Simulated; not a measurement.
# (110) slab of rocksalt BaO, 13.6 Å thick as cut, bare faces

PAW, plane waves, no spin–orbit coupling unless named; atoms relaxed with PBEsol, the curve by HSE06. The curve holds the local part of the PAW potentials, so its shape inside matter depends on the files.

```
O Ba
1.0
     2.74519   -2.74519    0.00000
     0.00000    0.00000    5.49038
   -18.80055  -18.80055    0.00000
O Ba
8 8
Direct
  0.50167 0.95571 0.74139
  0.50177 0.00122 0.45493
  0.50151 0.99064 0.60061
  0.50111 0.00383 0.30460
  0.00140 0.50027 0.54469
  0.00102 0.54636 0.25818
  0.00108 0.49952 0.69505
  0.00148 0.51043 0.39900
  0.00154 0.00287 0.53608
  0.00098 0.98481 0.24490
  0.00168 0.00550 0.68412
  0.00190 0.99696 0.38987
  0.50130 0.51729 0.75474
  0.50183 0.50109 0.46359
  0.50138 0.50695 0.60983
  0.50100 0.49671 0.31555
```

Planar mean of the electrostatic potential energy along the normal, from the vacuum level:

z (Å), v (eV) and a bar:
```
     0.00       0.00 ##############################
     0.30       0.00 ##############################
     0.74       0.00 ##############################
     1.03       0.00 ##############################
     1.33       0.00 ##############################
     1.62       0.00 ##############################
     2.07       0.00 ##############################
     2.36       0.00 ##############################
     2.66       0.00 ##############################
     3.10       0.00 ##############################
     3.40       0.00 ##############################
     3.69       0.00 ##############################
     4.14      -0.02 ##############################
     4.43      -0.05 ##############################
     4.73      -0.13 ##############################
     5.02      -0.31 #############################
     5.47      -1.35 #########################
     5.76      -3.15 ###################
     6.06      -5.02 #############
     6.50      -7.96 ###
     6.79      -8.47 ##
     7.09      -6.87 #######
     7.39      -4.65 ##############
     7.83      -6.76 #######
     8.12      -8.58 #
     8.42      -8.29 ##
     8.86      -5.53 ###########
     9.16      -4.20 ################
     9.45      -3.81 #################
     9.90      -5.72 ###########
    10.19      -7.88 ####
    10.49      -8.96 
    10.78      -7.81 ####
    11.23      -3.71 ##################
    11.52      -4.07 ################
    11.82      -6.94 #######
    12.26      -8.91 
    12.56      -7.55 #####
    12.85      -5.44 ############
    13.29      -4.01 #################
    13.59      -4.79 ##############
    13.88      -6.49 ########
    14.18      -8.48 ##
    14.62      -8.08 ###
    14.92      -5.40 ############
    15.21      -3.26 ###################
    15.66      -6.59 ########
    15.95      -8.72 #
    16.25      -8.62 #
    16.54      -6.73 #######
    16.99      -4.24 ################
    17.28      -3.83 #################
    17.58      -4.90 ##############
    18.02      -7.56 #####
    18.32      -8.73 #
    18.61      -7.85 ####
    19.05      -4.56 ###############
    19.35      -5.76 ###########
    19.65      -7.99 ###
    19.94      -8.47 ##
    20.38      -5.88 ##########
    20.68      -4.10 ################
    20.97      -2.14 #######################
    21.42      -0.50 ############################
    21.71      -0.21 #############################
    22.01      -0.10 ##############################
    22.30      -0.05 ##############################
    22.75      -0.02 ##############################
    23.04      -0.01 ##############################
    23.34      -0.01 ##############################
    23.78      -0.01 ##############################
    24.08      -0.01 ##############################
    24.37      -0.01 ##############################
    24.82       0.00 ##############################
    25.11       0.00 ##############################
    25.41       0.00 ##############################
    25.70       0.00 ##############################
    26.14       0.00 ##############################
    26.44       0.00 ##############################
```

Task: How far below the vacuum level do the top filled and the lowest empty level lie, by each functional?

Result: PBEsol: 2.70 and 0.96 eV (gap 1.74 eV, a 6×4×1 mesh); HSE06: 3.28 and 0.80 eV (gap 2.48 eV, a 4×3×1 mesh); r²SCAN: 2.71 and 0.67 eV (gap 2.04 eV, a 4×3×1 mesh). Either level can be a surface state and not a band edge of the crystal.

Timing: 6 timed runs behind this (inputs of 2 to 16 atoms) took 0.7 s to 4.4 min of wall time each (median 45 s), on 7 threads of Arm Neoverse V2 (where recorded). For example: PBEsol single point (2 atoms), 0.7 s; r2SCAN single point (2 runs, 2 to 16 atoms), 1 to 17 s each; HSE06 single point (2 runs, 2 to 16 atoms), 3.1 to 4.4 min each. Each time covers all that its run computed. Some hosts were shared, and the program was a development build.
